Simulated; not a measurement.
# MgSe: the band gap up the ladder of functionals

An exercise on one series of results from a longer session: the logs are not shown, and one member is left open.

Program: an electronic-structure code. PAW datasets, plane waves. These are computed values for a spin-unpolarised cell that may be hypothetical; none is a measurement.

### The system as given

The cell was relaxed beforehand with r2SCAN.

Space group P6_3mc (No. 186), hexagonal; conventional cell a = 4.214 Å, c = 13.683 Å, 26.30 Å³ an atom. Mg has 4 Se at 2.57–2.58 Å; Mg has 4 Se at 2.58 Å; Se has 4 Mg at 2.58 Å; Se has 4 Mg at 2.57–2.58 Å.

The structure in full:

```cif
data_structure
_symmetry_space_group_name_H-M 'P 1'
_symmetry_Int_Tables_number 1
_cell_length_a 4.2136
_cell_length_b 4.2136
_cell_length_c 13.6829
_cell_angle_alpha 90.000
_cell_angle_beta 90.000
_cell_angle_gamma 120.000
_cell_volume 210.39
loop_
_atom_site_label
_atom_site_type_symbol
_atom_site_fract_x
_atom_site_fract_y
_atom_site_fract_z
_atom_site_occupancy
Mg1 Mg 0.00000 0.00000 0.99919 1
Mg2 Mg 0.33333 0.66667 0.24992 1
Mg3 Mg 0.00000 0.00000 0.49919 1
Mg4 Mg 0.66667 0.33333 0.74992 1
Se1 Se 0.00000 0.00000 0.18776 1
Se2 Se 0.33333 0.66667 0.43813 1
Se3 Se 0.00000 0.00000 0.68776 1
Se4 Se 0.66667 0.33333 0.93813 1
```

Set-up of the first run:

input.yaml reads:

```yaml
crystal:
  lattice:
    - [4.213595856, 0.0, 0.0]
    - [-2.106797928, 3.6490810526, 0.0]
    - [0.0, 0.0, 13.6829290484]
  atoms:
    - { symbol: Mg, position: [0.0, 0.0, -0.0008063024] }
    - { symbol: Mg, position: [0.3333333333, 0.6666666667, 0.249917417] }
    - { symbol: Mg, position: [0.0, 0.0, 0.4991936976] }
    - { symbol: Mg, position: [0.6666666667, 0.3333333333, 0.749917417] }
    - { symbol: Se, position: [0.0, 0.0, 0.1877591264] }
    - { symbol: Se, position: [0.3333333333, 0.6666666667, 0.438129759] }
    - { symbol: Se, position: [0.0, 0.0, 0.6877591264] }
    - { symbol: Se, position: [0.6666666667, 0.3333333333, 0.938129759] }
kpoints:
  mp_grid: { grid: [12, 12, 2] }
  band_path:
    path:
      - [[0.0, 0.0, 0.0], [0.5, -4.470473881123e-17, 2.398462399211e-34], [0.3333333333333, 0.3333333333333, 1.059238826907e-34], [0.0, 0.0, 0.0], [5.298623473093e-85, 1.123401022502e-51, 0.5], [0.5, -4.470473881123e-17, 0.5], [0.3333333333333, 0.3333333333333, 0.5], [5.298623473093e-85, 1.123401022502e-51, 0.5]]
      - [[0.5, -4.470473881123e-17, 0.5], [0.5, -4.470473881123e-17, 2.398462399211e-34]]
      - [[0.3333333333333, 0.3333333333333, 0.5], [0.3333333333333, 0.3333333333333, 1.059238826907e-34]]
    npoints: 10
hamiltonian:
  xc: pbe
scf:
  occupations: { method: fermi_dirac, width: 0.02 }
  n_extra_bands: 6
output:
  forces: true
  stress: true
  eigenvalues: true
```

Run with:

```
> dft run input.yaml --threads 2 --pin off --max-ram 20275MiB --backend cpu --events-out ev --progress --plain --runs-dir out
```

Steps of the session up to this table: PBE bands along the symmetry lines; r2SCAN at the same geometry; HSE06; Single point with PBE+SOC; PBE0.

One of the session's tables, all rows but one given; the rest of the session is left out.

| level | gap (eV) |
| --- | --- |
| PBE | 2.65 |
| r2SCAN | 3.34 |
| HSE06 | 3.63 |
| PBE+SOC | ? |
| PBE0 | 4.27 |

Q: Estimate the row for PBE+SOC from the others.

The run gave: gap (eV): 2.54. In the column «gap (eV)» it is the lowest.

Meshes: PBE 12×12×2, r2SCAN 12×12×2, HSE06 6×6×2, PBE+SOC 12×12×2, PBE0 6×6×2

In words: The gap runs from 2.54 eV (PBE+SOC) to 4.27 eV (PBE0). Against HSE06, PBE is short by 0.98 eV, at 73 % of it, and r2SCAN 92 %. PBE0 lies 0.65 eV above HSE06, which differs from it by screening the long-range exchange.

Caveats from the session: Warnings in the runs' records: stress scf threshold loose, stress exchange threshold loose.

Cost: 5 timed runs behind this (inputs of 8 atoms) took 23 to 98 s of wall time each (median 31 s), on 2 threads of AMD EPYC 7R13 (Zen 3), plus one NVIDIA H100 GPU for 3 of the runs. For example: PBE band structure, 28 s on 2 threads; r2SCAN single point, 31 s on 2 threads; HSE06 single point, 88 s on one NVIDIA H100 GPU, with 2 threads; PBE0 single point, 98 s on one NVIDIA H100 GPU, with 2 threads. Each time covers all that its run computed. The hosts were shared with other jobs. The program was a development build.
